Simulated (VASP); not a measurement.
AlGaAs2 (an interface model), 8 atoms in the cell. The cell holds a interface, 8 atoms: a = 4.040 Å, b = 5.713 Å, c = 8.080 Å, α = 90.00°, β = 90.00°, γ = 90.00°. 

```yaml
Program: VASP 6.6.1
Task: electrostatic potential
Functional: PBE
Potentials_or_basis: VASP PAW PBE potentials, release 64 (Al, As, Ga_d)
Cutoff: 520 eV
k_mesh: 7 × 5 × 4
Occupations: gaussian, width 0.05 eV
Spin: no spin polarisation
Further_INCAR_settings: ALGO = Normal; EDIFF = 1e-06
```

Potentials or basis: VASP PAW PBE potentials, release 64 (Al, As, Ga_d).

Command:

```console
$ cat potpaw_PBE.64/Al/POTCAR potpaw_PBE.64/As/POTCAR potpaw_PBE.64/Ga_d/POTCAR > POTCAR
$ mpirun -np 2 vasp_std > vasp.out
```

Hardware: 2 MPI ranks on Intel(R) Xeon(R) Platinum 8259CL CPU @ 2.50GHz (Skylake/Cascade Lake), with other jobs on the host.

Question: Estimate the wall time of this run.

Answer: It took 2 min on 2 MPI ranks on Intel(R) Xeon(R) Platinum 8259CL CPU @ 2.50GHz (Skylake/Cascade Lake) (shared host), peak memory 0.4 GiB a rank. Counts: scf iterations 14, k points 44.
